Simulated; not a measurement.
All numbers below come from DFT PBE, scalar-relativistic, plane waves, PAW. Settings: cutoff 420 eV, Γ-centred meshes spaced at most about 0.3 Å⁻¹, and about 0.25 Å⁻¹ or finer for metals (2π included), Gaussian smearing. No spin polarisation.

Each guess is relaxed in cell and atoms at zero pressure, on a coarse mesh first where it starts far from rest and then on a converged one. The steps can't lower the symmetry of the start, but it can rise. Energies are static (0 K, no zero-point motion).

Two unrelaxed guesses for RbGe2:

A.

```cif
data_structure
_symmetry_space_group_name_H-M 'R-3m:H'
_symmetry_Int_Tables_number 166
_cell_length_a 6.1500
_cell_length_b 6.1500
_cell_length_c 16.7477
_cell_angle_alpha 90.000
_cell_angle_beta 90.000
_cell_angle_gamma 120.000
_cell_volume 548.57
loop_
_atom_site_label
_atom_site_type_symbol
_atom_site_symmetry_multiplicity
_atom_site_Wyckoff_symbol
_atom_site_fract_x
_atom_site_fract_y
_atom_site_fract_z
_atom_site_occupancy
Rb1 Rb 3 b 0.33333 0.66667 0.16667 1
Ge1 Ge 6 c 0.66667 0.33333 0.13287 1
```

B.

```cif
data_structure
_symmetry_space_group_name_H-M 'P4/mmm'
_symmetry_Int_Tables_number 123
_cell_length_a 3.8989
_cell_length_b 3.8989
_cell_length_c 16.5415
_cell_angle_alpha 90.000
_cell_angle_beta 90.000
_cell_angle_gamma 90.000
_cell_volume 251.45
loop_
_atom_site_label
_atom_site_type_symbol
_atom_site_symmetry_multiplicity
_atom_site_Wyckoff_symbol
_atom_site_fract_x
_atom_site_fract_y
_atom_site_fract_z
_atom_site_occupancy
Rb1 Rb 2 h 0.50000 0.50000 0.16667 1
Ge1 Ge 2 g 0.00000 0.00000 0.66667 1
Ge2 Ge 1 d 0.50000 0.50000 0.50000 1
Ge3 Ge 1 a 0.00000 0.00000 0.00000 1
```

Question: Where do they end, and which end is lower?

Answer: B ends lower, by 107 meV/atom. A: R-3m at 61.0 Å³/atom → R-3m at 30.7 Å³/atom; B: P4/mmm at 41.9 Å³/atom → P4/mmm at 28.7 Å³/atom. Counting Ge atoms around Rb (those within 1.25 times the shortest such distance or 1.15 times the sum of covalent radii), the end of A has Rb 8 and the end of B has Rb 9. The end of A and the end of B both hold Ge–Ge pairs. End of A. Conventional cell: a = 5.793 Å, c = 9.511 Å. Rb is surrounded by 8 Ge at 3.36–3.52 Å; around Ge lie 1 Ge at 2.47 Å, 4 Rb at 3.36–3.52 Å and 3 Ge at 3.42 Å. End of B. Conventional cell: a = 3.633 Å, c = 13.063 Å. Rb is surrounded by 4 Rb at 3.63 Å and 9 Ge at 3.67–3.88 Å; Ge on a site of symmetry 4mm is surrounded by 1 Ge at 2.51 Å, 4 Ge at 2.86 Å, 4 Ge at 3.63 Å and 4 Rb at 3.67 Å; around Ge on a site of symmetry 4/mmm lie 8 Ge at 2.86 Å, 4 Ge at 3.63 Å and 2 Rb at 3.88 Å; 1 more site not described.

Ends held by symmetry can be saddle points. Neither end is the lowest form computed: that has the ThSi2 type, space group I4_1/amd (No. 141) and lies 100 meV/atom below the better end. Even the lowest of the cells shown lies +0.17 eV/atom against the elements. Some structure types and database cells were kept out of the candidates from the start, so a known form may be missing.
